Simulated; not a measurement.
**Static calculation, CoF2**

System: CoF2, 6 atoms in the cell.

Input (lattice in Å, positions in fractions of it; a bare `kind: paw` takes the build's default datasets)
```yaml
crystal:
  lattice:
    - [4.695, 0, 0]
    - [0, 4.695, 0]
    - [0, 0, 3.18]
  atoms:
    - { symbol: Co, position: [0, 0, 0], spin: 3 }
    - { symbol: Co, position: [0.5, 0.5, 0.5], spin: -3 }
    - { symbol: F, position: [0.303, 0.303, 0] }
    - { symbol: F, position: [0.697, 0.697, 0] }
    - { symbol: F, position: [0.803, 0.197, 0.5] }
    - { symbol: F, position: [0.197, 0.803, 0.5] }
kpoints:
  mp_grid: { grid: [4, 4, 6] }
hamiltonian:
  xc: pbe
  pseudopotentials: { kind: paw }
scf:
  occupations: { method: fermi_dirac, width: 0.05 }
output:
  forces: true
  stress: true
  eigenvalues: true
magnetization:
  spin_polarized: true
```

These are results of PBE, plane waves, PAW datasets (generated soft set 1) (development build), not measurements.

Output, in brief

```yaml
Plane-wave_cutoff_used: 420 eV
Pressure: 3.10 GPa
Largest_force: 0.021 eV/Å on F3 and F4 and F5 and F6
Smearing_term_TS: 0.3 meV/atom
Net_moment: 0.00 μB
Gap_on_the_mesh: 0.52 eV
Valence_electrons: 62
Irreducible_k-points: 28
CPU_time: about 90 core-seconds on a shared host
```

```
atom  Fx (eV/Å)  Fy (eV/Å)  Fz (eV/Å)  moment (μB)
 Co1      0.000      0.000      0.000         2.50
 Co2      0.000      0.000      0.000        -2.50
  F3     -0.015     -0.015      0.000        -0.03
  F4      0.015      0.015      0.000        -0.03
  F5     -0.015      0.015      0.000         0.03
  F6      0.015     -0.015      0.000         0.03
```
Site moments are counted near each atom and needn't add up to the net moment.

Stress tensor in GPa, compression positive:
```
2.86 0.00 0.00
0.00 2.86 0.00
0.00 0.00 3.58
```

The stress includes the program's correction for the finite plane-wave basis.

A gap read on the mesh is an upper bound of this method's gap, since the mesh can miss a band edge. The k-mesh is modest, so these values aren't fully converged in k. One magnetic order was tried; another may lie lower. Semilocal functionals give gaps that mostly lie well below measured ones.
